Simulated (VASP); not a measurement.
# HPbO2 (P4/mmm) in VASP: a series of runs

The runs below take HPbO2 through single point, relaxation of cell and atoms, with PBE.

Everything below comes from runs of VASP 6.6.1. Logs are shortened: lines on timing, memory, paths and dates and some standing lists are left out, and cuts for length are marked.

## Step 1: Starting point

Symmetry: P4/mmm, No. 123, tetragonal system. The conventional cell has a = 3.924 Å, b = 3.924 Å, c = 5.811 Å, α = 90.00°, β = 90.00°, γ = 90.00°. Around H (site symmetry 4/mmm) lie 8 O at 2.85 Å. Around Pb (site symmetry 4/mmm) lie 2 O at 2.26 Å. O (site symmetry 4mm) has 1 O at 1.29 Å as nearest neighbours.

The cell was built by a generator and needn't be a form met in nature.

## Step 2: Single point, PBE

Contents of INCAR:

```
SYSTEM = HPbO2
ALGO = Fast
EDIFF = 1E-7
ENCUT = 520
GGA = PE
ISIF = 2
ISMEAR = 0
LASPH = .True.
LCHARG = .False.
LREAL = .False.
LWAVE = .False.
NBANDS = 22
NELM = 100
PREC = Accurate
SIGMA = 0.1
```

Contents of KPOINTS:

```
k-points
0
Gamma
  12 12 8
  0 0 0
```

Contents of POSCAR:

```
HPbO2
1.0
    3.9243143188      0.0000000000      0.0000000000
    0.0000000000      3.9243143188      0.0000000000
    0.0000000000      0.0000000000      5.8111249512
H Pb O
1 1 2
Direct
    0.5000000000      0.5000000000      0.5000000000
    0.0000000000      0.0000000000      0.0000000000
    0.0000000000      0.0000000000      0.3889422415
    0.0000000000      0.0000000000      0.6110577585
```

Potentials or basis: VASP PAW PBE potentials, release 64 (H, Pb_d, O).

The run is started by

```console
$ cat potpaw_PBE.64/H/POTCAR potpaw_PBE.64/Pb_d/POTCAR potpaw_PBE.64/O/POTCAR > POTCAR
$ mpirun -np 1 vasp_std > vasp.out
```

OUTCAR:

```text
SYSTEM = HPbO2
   EDIFF = 1E-7
   ENCUT = 520
   GGA = PE
   ISIF = 2
   ISMEAR = 0
   LASPH = .True.
   LREAL = .False.
   NELM = 100
   PREC = Accurate

 ion  position               nearest neighbor table
   1  0.500  0.500  0.500-
   2  0.000  0.000  0.000-   3 2.26   4 2.26
   3  0.000  0.000  0.389-   4 1.29   2 2.26
   4  0.000  0.000  0.611-   3 1.29   2 2.26

  LATTYP: Found a simple tetragonal cell.
 ALAT       =     3.9243143188
 C/A-ratio  =     1.4808000785

  Lattice vectors:

 A1 = (   3.9243143188,   0.0000000000,   0.0000000000)
 A2 = (   0.0000000000,   3.9243143188,   0.0000000000)
 A3 = (   0.0000000000,   0.0000000000,   5.8111249512)

Analysis of symmetry for initial positions (statically):
=====================================================================
 Subroutine PRICEL returns:
 Original cell was already a primitive cell.

 Routine SETGRP: Setting up the symmetry group for a
 simple tetragonal supercell.

 Subroutine GETGRP returns: Found 16 space group operations
 (whereof 16 operations were pure point group operations)
 out of a pool of 16 trial point group operations.

The static configuration has the point symmetry D_4h.

Analysis of symmetry for dynamics (positions and initial velocities):
=====================================================================
 Subroutine PRICEL returns:
 Original cell was already a primitive cell.

 Routine SETGRP: Setting up the symmetry group for a
 simple tetragonal supercell.

 Subroutine GETGRP returns: Found 16 space group operations
 (whereof 16 operations were pure point group operations)
 out of a pool of 16 trial point group operations.

The dynamic configuration has the point symmetry D_4h.

 Subroutine INISYM returns: Found 16 space group operations
 (whereof 16 operations are pure point group operations),
 and found     1 'primitive' translations

----------------------------------------------------------------------------------------

                                     Primitive cell

  volume of cell :      89.4927

  direct lattice vectors                    reciprocal lattice vectors
     3.924314319  0.000000000  0.000000000     0.254821586  0.000000000  0.000000000
     0.000000000  3.924314319  0.000000000     0.000000000  0.254821586  0.000000000
     0.000000000  0.000000000  5.811124951     0.000000000  0.000000000  0.172083720

  length of vectors
     3.924314319  3.924314319  5.811124951     0.254821586  0.254821586  0.172083720

  position of ions in fractional coordinates (direct lattice)
     0.500000000  0.500000000  0.500000000
     0.000000000  0.000000000  0.000000000
     0.000000000  0.000000000  0.388942241
     0.000000000  0.000000000  0.611057759

  ion indices of the primitive-cell ions
   primitive index   ion index
                 1           1
                 2           2
                 3           3
                 4           4

----------------------------------------------------------------------------------------

 KPOINTS: k-points

Automatic generation of k-mesh.
 Grid dimensions read from file:
 generate k-points for:   12   12    8

 Generating k-lattice:

  Cartesian coordinates                     Fractional coordinates (reciprocal lattice)
     0.021235132  0.000000000  0.000000000     0.083333333  0.000000000  0.000000000
     0.000000000  0.021235132  0.000000000     0.000000000  0.083333333  0.000000000
     0.000000000  0.000000000  0.021510465     0.000000000  0.000000000  0.125000000

  Length of vectors
     0.021235132  0.021235132  0.021510465

  Shift w.r.t. Gamma in fractional coordinates (k-lattice)
     0.000000000  0.000000000  0.000000000

 Subroutine IBZKPT returns following result:
 ===========================================

 Found    140 irreducible k-points:

 Following reciprocal coordinates:
            Coordinates               Weight
  0.000000  0.000000  0.000000      1.000000
  0.083333  0.000000  0.000000      4.000000
  0.166667  0.000000  0.000000      4.000000
  0.250000  0.000000  0.000000      4.000000
  0.333333  0.000000  0.000000      4.000000
  0.416667  0.000000  0.000000      4.000000
[... 16 lines left out ...]
  0.333333  0.333333  0.000000      4.000000
  0.416667  0.333333  0.000000      8.000000
 [... further k-points ...]
   k-points           NKPTS =    140   k-points in BZ     NKDIM =    140   number of bands    NBANDS=     22
   number of dos      NEDOS =    301   number of ions     NIONS =      4
   total plane-waves  NPLWV =  43200
   dimension x,y,z NGX =    30 NGY =   30 NGZ =   48
   dimension x,y,z NGXF=    60 NGYF=   60 NGZF=   96
   ions per type =               1   1   2
   NGX,Y,Z   is equivalent  to a cutoff of  12.71, 12.71, 13.73 a.u.
   NGXF,Y,Z  is equivalent  to a cutoff of  25.42, 25.42, 27.46 a.u.
 SYSTEM =  HPbO2
   PREC   = accura    normal or accurate (medium, high low for compatibility)
   ISTART =      0    job   : 0-new  1-cont  2-samecut
   ICHARG =      2    charge: 1-file 2-atom 10-const
   ISPIN  =      1    spin polarized calculation?
   LNONCOLLINEAR =      F non collinear calculations
   LSORBIT =      F    spin-orbit coupling
   LASPH  =      T    aspherical Exc in radial PAW
   ENCUT  =  520.0 eV  38.22 Ry    6.18 a.u.   7.30  7.30 10.80*2*pi/ulx,y,z
   NELM   =    100;   NELMIN=  2; NELMDL= -5     # of ELM steps
   EDIFF  = 0.1E-06   stopping-criterion for ELM
   LREAL  =      F    real-space projection
   EDIFFG = 0.1E-05   stopping-criterion for IOM
   NSW    =      0    number of steps for IOM
   IBRION =     -1    ionic relax: 0-MD 1-quasi-New 2-CG
   NFREE  =      0    steps in history (QN), initial steepest desc. (CG)
   ISIF   =      2    stress and relaxation
   ISYM   =      2    0-nonsym 1-usesym 2-fastsym
   POTIM  = 0.5000    time-step for ionic-motion
   TEBEG  =    0.0;   TEEND  =   0.0 temperature during run
   PSTRESS=    0.0 pullay stress
   NELECT =      27.0000    total number of electrons
   NUPDOWN=      -1.0000    fix difference up-down
   EMIN   =  10.00;   EMAX   =-10.00  energy-range for DOS
   EFERMI =   0.00;   METHOD = LEGACY
   ISMEAR =     0;   SIGMA  =   0.10  broadening in eV -4-tet -1-fermi 0-gaus
   EFERMI_NEDOS =   21; number of points for ismear=-14 and -15
   IALGO  =     68    algorithm
   IMIX   =      4    mixing-type and parameters
     AMIX     =   0.40;   BMIX     =  1.00
     AMIX_MAG =   1.60;   BMIX_MAG =  1.00
  volume/ion in A,a.u.               =      22.37       150.98
  Fermi-wavevector in a.u.,A,eV,Ry     =   1.097994  2.074909 16.403073  1.205592
  Thomas-Fermi vector in A             =   2.234364
   LORBIT       =      0    0 simple, 1 ext, 2 COOP (PROOUT), +10 PAW based schemes
   GGA     = PE    functional components
   LHFCALC =     F    Hartree Fock is set to
   AEXX    =    0.0000 exact exchange contribution
   IVDW    =     0    specifies the selected vdW correction
   LEPSILON=     F    determine dielectric tensor
   LRPA    =     F    only Hartree local field effects (RPA)
 non-spin polarized calculation
 RMM-DIIS sequential band-by-band and
 Gauss-broadening in eV      SIGMA  =   0.10
  energy-cutoff  :      520.00
  volume of cell :       89.49
 maximum number of plane-waves:      2446
 NGX is ok and might be reduce to    30
   NGX = 15   NGY = 15   NGZ = 21

 number of electron      26.9999997 magnetization

 Free energy of the ion-electron system (eV)
  ---------------------------------------------------
  ext. energy  EPLUGINS =         0.00000000
  ---------------------------------------------------
  free energy    TOTEN  =       -13.44783278 eV

  energy without entropy =      -13.40635291  energy(sigma->0) =      -13.42709284

 E-fermi :   0.4829     XC(G=0):  -7.6716

 val. band max:        0.4821806669   @ k =   0.0833   0.0833   0.1250
 cond. band min:       0.4829527192   @ k =   0.3333   0.3333   0.2500
 fundamental gap:      0.0007720523
 Fermi energy:         0.4828654772

 k-point     1 :       0.0000    0.0000    0.0000
  band No.  band energies     occupation
      1     -23.6521      2.00000
      2     -16.5333      2.00000
      3     -16.5025      2.00000
      4     -16.4063      2.00000
      5     -16.3475      2.00000
      6     -16.3475      2.00000
[... 14 lines left out ...]
     21      11.7427      0.00000
     22      12.5745      0.00000

 k-point     2 :       0.0833    0.0000    0.0000
  band No.  band energies     occupation
      1     -23.6513      2.00000
      2     -16.5320      2.00000
      3     -16.4983      2.00000
      4     -16.4079      2.00000
      5     -16.3492      2.00000
      6     -16.3474      2.00000
[... 14 lines left out ...]
     21      11.4939      0.00000
     22      12.2466      0.00000

 k-point     3 :       0.1667    0.0000    0.0000
  band No.  band energies     occupation
      1     -23.6491      2.00000
      2     -16.5296      2.00000
      3     -16.4856      2.00000
      4     -16.4120      2.00000
      5     -16.3537      2.00000
      6     -16.3470      2.00000
[... 14 lines left out ...]
     21      10.9066      0.00000
     22      11.4900      0.00000

 k-point     4 :       0.2500    0.0000    0.0000
  band No.  band energies     occupation
      1     -23.6462      2.00000
      2     -16.5275      2.00000
      3     -16.4670      2.00000
      4     -16.4176      2.00000
      5     -16.3600      2.00000
      6     -16.3465      2.00000
[... 14 lines left out ...]
     21      10.7528      0.00000
     22      11.4378      0.00000

 k-point     5 :       0.3333    0.0000    0.0000
  band No.  band energies     occupation
      1     -23.6434      2.00000
      2     -16.5261      2.00000
      3     -16.4478      2.00000
      4     -16.4232      2.00000
      5     -16.3662      2.00000
      6     -16.3460      2.00000
[... 14 lines left out ...]
     21      10.2136      0.00000
     22      11.5268      0.00000

 k-point     6 :       0.4167    0.0000    0.0000
  band No.  band energies     occupation
      1     -23.6412      2.00000
      2     -16.5253      2.00000
      3     -16.4335      2.00000
      4     -16.4273      2.00000
      5     -16.3707      2.00000
      6     -16.3457      2.00000
[... 14 lines left out ...]
     21      10.3968      0.00000
     22      11.0588      0.00000

 k-point     7 :       0.5000    0.0000    0.0000
  band No.  band energies     occupation
      1     -23.6404      2.00000
      2     -16.5250      2.00000
      3     -16.4288      2.00000
      4     -16.4283      2.00000
      5     -16.3723      2.00000
      6     -16.3455      2.00000
[... 324 lines left out ...]
      6     -16.3582      2.00000
[... 14 lines left out ...]
     21      10.4168      0.00000
     22      11.0141      0.00000

 k-point    21 :       0.4167    0.2500    0.0000
  band No.  band energies     occupation
      1     -23.6359      2.00000
      2     -16.5058      2.00000
      3     -16.4408      2.00000
      4     -16.4107      2.00000
      5     -16.3694      2.00000
      6     -16.3578      2.00000
[... 14 lines left out ...]
     21      10.0144      0.00000
     22      11.2602      0.00000

 k-point    22 :       0.5000    0.2500    0.0000
  band No.  band energies     occupation
      1     -23.6351      2.00000
      2     -16.5051      2.00000
      3     -16.4425      2.00000
      4     -16.4058      2.00000
      5     -16.3710      2.00000
      6     -16.3577      2.00000
[... 14 lines left out ...]
     21       9.8691      0.00000
     22      11.3540      0.00000

 k-point    23 :       0.3333    0.3333    0.0000
  band No.  band energies     occupation
      1     -23.6350      2.00000
      2     -16.5024      2.00000
      3     -16.4428      2.00000
      4     -16.4083      2.00000
      5     -16.3645      2.00000
      6     -16.3641      2.00000
[... 14 lines left out ...]
     21      10.4772      0.00000
     22      10.7158      0.00000

 k-point    24 :       0.4167    0.3333    0.0000
  band No.  band energies     occupation
      1     -23.6331      2.00000
      2     -16.4991      2.00000
      3     -16.4476      2.00000
      4     -16.3962      2.00000
      5     -16.3687      2.00000
      6     -16.3639      2.00000
[... 14 lines left out ...]
     21      10.1530      0.00000
     22      10.8265      0.00000

 [... further k-points ...]

------------------------ aborting loop because EDIFF is reached ----------------------------------------

  FORCE on cell =-STRESS in cart. coord.  units (eV):
  Direction    XX          YY          ZZ          XY          YZ          ZX
  --------------------------------------------------------------------------------------
  -------------------------------------------------------------------------------------
  Total       -0.0622932     -0.0622932      0.5685938      0.0000000     -0.0000000      0.0000000
  in kB       -1.1152275     -1.1152275     10.1794637      0.0000000     -0.0000000      0.0000000
  external PRESSURE =       2.6496695 kB  Pullay stress =       0.0000000 kB

 VOLUME and BASIS-vectors are now :
 -----------------------------------------------------------------------------
  energy-cutoff  :      520.00
  volume of cell :       89.49
      direct lattice vectors                 reciprocal lattice vectors
     3.924314319  0.000000000  0.000000000     0.254821586  0.000000000  0.000000000
     0.000000000  3.924314319  0.000000000     0.000000000  0.254821586  0.000000000
     0.000000000  0.000000000  5.811124951     0.000000000  0.000000000  0.172083720

 POSITION                                       TOTAL-FORCE (eV/Angst)
 -----------------------------------------------------------------------------------
      1.96216      1.96216      2.90556        -0.000000     -0.000000      0.000000
      0.00000      0.00000      0.00000        -0.000000     -0.000000      0.000000
      0.00000      0.00000      2.26019         0.000000      0.000000     -0.529309
      0.00000      0.00000      3.55093        -0.000000      0.000000      0.529309
 -----------------------------------------------------------------------------------
    total drift:                                0.000000      0.000000      0.000000

  FREE ENERGIE OF THE ION-ELECTRON SYSTEM (eV)
  ---------------------------------------------------
  free  energy   TOTEN  =       -13.4478327793 eV

  energy  without entropy=      -13.4063529090  energy(sigma->0) =      -13.42709284
```

Run time: 4.1 min. Hardware: 1 thread of Intel Xeon Platinum 8488C (Sapphire Rapids), shared host; peak memory 0.39 GiB.

What came out:

```yaml
Free_energy: -13.4478 eV
Pressure: 0.3 GPa
Largest_force: 0.529 eV/Å
Band_gap_on_the_k_mesh: none (metal or under the smearing width)
```

Forces on the atoms (eV/Å):
```
H    0.000  0.000  0.000
Pb   0.000  0.000  0.000
O    0.000  0.000 -0.529
O    0.000  0.000  0.529
```

Stress tensor (GPa, compression positive):
```
-0.11  0.00  0.00
 0.00 -0.11  0.00
 0.00  0.00  1.02
```

Caveat: an odd number of electrons without spin polarisation forces a metal; a magnetic or distorted state may lie lower. Spin-orbit coupling is left out, which matters for the levels of Pb.

[end of part 1 of 2]
